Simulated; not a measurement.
Theory: DFT PBE, scalar-relativistic, plane waves, PAW. Settings: cutoff 420 eV, Γ-centred meshes spaced at most about 0.3 Å⁻¹, and about 0.25 Å⁻¹ or finer for metals (2π included), Gaussian smearing. No spin polarisation.

Each guess is relaxed in cell and atoms at zero pressure, on a coarse mesh first where it starts far from rest and then on a converged one. The steps can't lower the symmetry of the start, but it can rise. Energies are static (0 K, no zero-point motion).

Two unrelaxed guesses for Ga3BSb2:

Guess 1.

Space group P4/mmm (No. 123). a = 3.386 Å, b = 3.386 Å, c = 10.124 Å, α = 90.00°, β = 90.00°, γ = 90.00°
```json
{"atom": "Ga", "site": "2h", "symmetry": "4mm", "x": "0.5000", "y": "0.5000", "z": "0.1837"}
{"atom": "Ga", "site": "1d", "symmetry": "4/mmm", "x": "0.5000", "y": "0.5000", "z": "0.5000"}
{"atom": "B", "site": "1a", "symmetry": "4/mmm", "x": "0.0000", "y": "0.0000", "z": "0.0000"}
{"atom": "Sb", "site": "2g", "symmetry": "4mm", "x": "0.0000", "y": "0.0000", "z": "0.3343"}
```

Guess 2.

Space group R-3m:H (No. 166). a = 5.799 Å, b = 5.799 Å, c = 12.971 Å, α = 90.00°, β = 90.00°, γ = 120.00°
```tsv
atom	site	symmetry	x	y	z
Ga	9d	.2/m	0.8333	0.1667	0.1667
B	3a	-3m	0.0000	0.0000	0.0000
Sb	6c	3m	0.3333	0.6667	0.2937
```

**Question.** Where do they end, and which end is lower?

**Answer.** Guess 1 ends lower, by 84 meV/atom. Guess 1: P4/mmm at 19.3 Å³/atom → P4/mmm at 20.3 Å³/atom; Guess 2: R-3m at 21.0 Å³/atom → R-3m at 20.4 Å³/atom. The shortest distance is 2.54 Å (Ga–B) in the end of guess 1 and 2.56 Å (Ga–B) in the end of guess 2. The end of guess 1 holds Sb–Sb nets (shortest 3.04 Å); the end of guess 2 holds Sb–Sb pairs (shortest 2.93 Å). End of guess 1. Conventional cell: a = 3.037 Å, c = 13.220 Å. Around Ga on a site of symmetry 4mm lie 4 B at 2.54 Å, 1 Ga at 2.72 Å, 4 Ga at 3.04 Å and 4 Sb at 3.39 Å; around B lie 8 Ga at 2.54 Å and 4 B at 3.04 Å; Sb has 4 Sb at 3.04 Å and 8 Ga at 3.39–3.40 Å; 1 more site not described. End of guess 2. Conventional cell: a = 6.230 Å, c = 10.931 Å. Ga has 2 B at 2.56 Å, 2 Sb at 2.83 Å, 4 Ga at 3.12 Å and 4 Sb at 3.44 Å; B is surrounded by 6 Ga at 2.56 Å; around Sb lie 3 Ga at 2.83 Å and 1 Sb at 2.93 Å.

Ends held by symmetry can be saddle points. Neither end is the lowest form computed: that has space group P3m1 (No. 156) and lies 258 meV/atom below the better end. Even the lowest of the cells shown lies +0.51 eV/atom against the elements. These runs have no spin–orbit coupling, which can matter for Sb. Some types were kept out of the candidates beforehand, so the set may lack a known form.
